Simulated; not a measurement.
These are results of an electronic-structure code, DFT PBE, scalar-relativistic, plane waves, PAW, not measurements. The screen uses 420 eV, coarse Γ-centred meshes (up to 0.6 Å⁻¹ on the start cell), Gaussian smearing of 0.2 eV, tolerances of 0.08 eV/Å and 0.8 GPa and 16 steps at most, with the symmetry of each start kept. Magnetic atoms start with parallel moments. Energies are free energies per atom, good to about 0.1 eV/atom between metallic cells, end volumes are rough, and groups of ends are read at 0.1 Å.

Two trial cells of Rb3Ti3I, not yet relaxed:

A.

```
Rb Ti I
1.0
     6.34465    0.00000    0.00000
     0.00000    6.34465    0.00000
     0.00000    0.00000    6.34465
Rb Ti I
3 3 1
Direct
  0.50000 0.00000 0.00000
  0.00000 0.50000 0.00000
  0.00000 0.00000 0.50000
  0.00000 0.50000 0.50000
  0.50000 0.00000 0.50000
  0.50000 0.50000 0.00000
  0.50000 0.50000 0.50000
```

B.

```
Rb Ti I
1.0
     6.67137    0.00000    0.00000
    -3.33569    5.77758    0.00000
     0.00000    0.00000    6.50075
Rb Ti I
3 3 1
Cartesian
  3.3357 0.0000 1.8698
  -1.6678 2.8888 1.8698
  1.6678 2.8888 1.8698
  0.0000 3.8517 4.0060
  3.3357 1.9259 4.0060
  0.0000 0.0000 2.2003
  0.0000 0.0000 6.1812
```

**Question.** Which is lower as given, and which after relaxing?

**Answer.** As given, A is lower by 0.28 eV/atom. Relaxed, B is lower by 0.40 eV/atom, so the order turns round. A goes from Pm-3m at 36.5 Å³/atom to Pm-3m at 46.1 Å³/atom and gains 0.09 eV/atom. B goes from P6mm at 35.8 Å³/atom to P6mm at 36.8 Å³/atom and gains 0.76 eV/atom. The closest pair in A goes from Rb–Ti and Ti–I at 3.17 Å to Rb–Ti and Ti–I at 3.43 Å. The closest pair in B goes from Ti–I at 2.52 Å to Ti–I at 2.84 Å. At the end: counting Rb or Ti atoms around I (for each partner element, those within 1.25 times its shortest distance or 1.15 times the sum of covalent radii, where it is the nearest in units of that sum or under 1.3), A has I 6 and B has I 7. The lowest end among all the guesses of this search lies 0.16 eV/atom under the better of the two.

These runs have no spin–orbit coupling, which can matter for I. Other magnetic orders may lie lower.

Time and hardware: of two of the runs behind this (PBE cell relaxation; inputs of 7 atoms), the shorter took 63 s of wall time and the longer 8.3 min, on one thread of Intel Xeon at 2.7 GHz. Launch command: `dft run input.yaml --threads 1 --pin off --max-ram 2560MiB --backend cpu --events-out ev --progress --plain --runs-dir out`. The hosts were shared, and the program was a development build.
